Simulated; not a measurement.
A free-standing chair-type functionalised monolayer of GeSnFF was relaxed with 4 functionals, cell and atoms free, the symmetry of the start kept (meshes: PBE 6×6×1, r2SCAN 6×6×1, PBEsol 6×6×1, LDA 6×6×1). Note: simulated data, non-magnetic, for a generated structure that need not be the stable one.

The PBE result:
```yaml
crystal:
  lattice:
    - [4.67661, 0.00000, 0.00000]
    - [-2.33831, 4.05007, 0.00000]
    - [0.00000, 0.00000, 32.26547]
  atoms:
    - { symbol: Ge, position: [0.33333, 0.66667, 0.31844] }
    - { symbol: Sn, position: [0.66667, 0.33333, 0.30117] }
    - { symbol: F, position: [0.33333, 0.66667, 0.37372] }
    - { symbol: F, position: [0.66667, 0.33333, 0.24063] }
```
The sheet repeats along a and b alone.

In-plane lattice: a = 4.677 Å, b = 4.677 Å, γ = 120.0°; thickness between the outer nuclei 4.29 Å. Ge is surrounded by 1 F at 1.78 Å and 3 Sn at 2.76 Å; Sn is surrounded by 1 F at 1.95 Å and 3 Ge at 2.76 Å; F is surrounded by 1 Ge at 1.78 Å; F is surrounded by 1 Sn at 1.95 Å.

Q: What lattice does LDA give?

A: a = 4.534 Å; the area differs by -6.0 % from PBE's. Ge is surrounded by 1 F at 1.75 Å and 3 Sn at 2.67 Å; Sn is surrounded by 1 F at 1.92 Å and 3 Ge at 2.67 Å; F is surrounded by 1 Ge at 1.75 Å (further sites aren't listed).

Q: How does the cell change with PBEsol?

A: a = 4.591 Å; the area differs by -3.6 % from PBE's. Ge has 1 F at 1.77 Å and 3 Sn at 2.71 Å; Sn has 1 F at 1.93 Å and 3 Ge at 2.71 Å; F has 1 Ge at 1.77 Å (further sites aren't listed).

Q: Held at the r2SCAN cell, what mean stress do LDA and PBE find, and does its sign point to their own minimum?

A: Yes. LDA -0.48 N/m, and its relaxed area is -2.2 % from r2SCAN's; PBE +0.80 N/m, and its relaxed area is +4.1 % from r2SCAN's. Compression counts positive, so a positive stress asks for a larger cell.

Wall times with 4 atoms in the input: LDA single point, 4.6 s; PBE band structure, 9.3 s; PBEsol relaxation, 25 s; LDA relaxation, 30 s; PBE relaxation, 32 s; r2SCAN relaxation, 67 s. They ran on 4 threads of Arm Neoverse V1. Launch command: `dft run input.yaml --threads 4 --pin off --max-ram 5529MiB --backend cpu --events-out ev --progress --plain --runs-dir out`. The times give a sense of scale, and aren't a controlled comparison. The hosts were shared, and the program was a development build.
